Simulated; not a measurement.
# As₂O₃: energy above lowest point and pressure against volume per atom

Equation of state of a cubic crystal from periodic Kohn-Sham density functional theory without spin; pressure corrected for the finite basis. The results are calculated, by a development build.

Cell of the first row (space group Pn-3m, No. 224):
```
cell vectors (Å)
   5.0395     0.0000     0.0000
   0.0000     5.0395     0.0000
   0.0000     0.0000     5.0395
atoms (fractions of the cell vectors)
As  0.25000  0.25000  0.25000
As  0.75000  0.75000  0.25000
As  0.75000  0.25000  0.75000
As  0.25000  0.75000  0.75000
O   0.50000  0.00000  0.00000
O   0.00000  0.50000  0.00000
O   0.00000  0.00000  0.50000
O   0.50000  0.50000  0.00000
O   0.50000  0.00000  0.50000
O   0.00000  0.50000  0.50000
```

Settings of every row: formula As2O3; structure type cubic X2O3; functional PBE; spin treatment none; k mesh 11x11x11; occupation method fermi-dirac; occupation width 0.061225619 eV; wave cutoff 420 eV; datasets soft-1 PAW; density cutoff ratio 4.

Limits: a cubic model structure, not a phase known at ambient conditions; modest k-mesh, values are not fully converged in k.

| row | volume per atom (Å³) | energy above lowest point (meV/atom) | pressure (GPa) |
| --- | --- | --- | --- |
| 1 | 12.799 | 2.04 | 2.586 |
| 2 | 13.06 | 0 | -0.055 |
| 3 | 13.321 | ? | ? |
| 4 | 13.582 | 7.84 | -4.599 |
| 5 | 13.844 | 16.95 | -6.543 |

Question: what energy above lowest point and pressure should row 3 give?

Worked fit of energy above lowest point. Take u = (V_r/V)^(2/3) − 1 with V_r = 13.321 Å³ an atom, which is twice the finite (Eulerian) strain; such expansions in the strain, on which the Birch-Murnaghan equation of state is built, carry the rest volume and the bulk modulus. The shown rows have u = 0.02701, 0.01328, -0.01285, -0.02535. Least squares give energy above lowest point = 2.076 − 303.63 × u + 11182 × u² meV/atom; a straight line predicts inner rows, each left out in turn, worse (root mean square 4.4 against 0.04 meV/atom). The rows lie off it by 0.01, -0.02, 0.02, -0.01. Its lowest point lies at u = 0.0136, or V = 13.05 Å³ an atom, and the curvature there gives the bulk modulus at fixed shape and fractions, B = (4/9)(1 + u)² E″(u)/V = 125 GPa. The withheld row has u = 0, so the fit gives 2.076 − 303.63 × (0) + 11182 × (0)² = 2.08 meV/atom.

The calculation gave 2.08 meV/atom. The fit meets it to the printed digit.

Worked fit of pressure. Take u = (V_r/V)^(2/3) − 1 with V_r = 13.321 Å³ an atom, which is twice the finite (Eulerian) strain; such expansions in the strain, on which the Birch-Murnaghan equation of state is built, carry the rest volume and the bulk modulus. The shown rows have u = 0.02701, 0.01328, -0.01285, -0.02535. Least squares give pressure = −2.4443 + 173.597 × u + 468.9 × u² GPa; a straight line predicts inner rows, each left out in turn, worse (root mean square 0.19 against 0.0033 GPa). The rows lie off it by -0.001, 0.001, -0.001, 0.001. The pressure vanishes at u = 0.0136, or V = 13.05 Å³ an atom, and there the bulk modulus at fixed shape and fractions is B = −V dP/dV = (2/3)(1 + u) dP/du = 126 GPa. The withheld row has u = 0, so the fit gives −2.4443 + 173.597 × (0) + 468.9 × (0)² = -2.444 GPa.

The calculation gave -2.442 GPa. The fit lies 0.002 GPa (0.022 % of the column's range) below it; its largest miss of a shown row is 0.001 GPa.
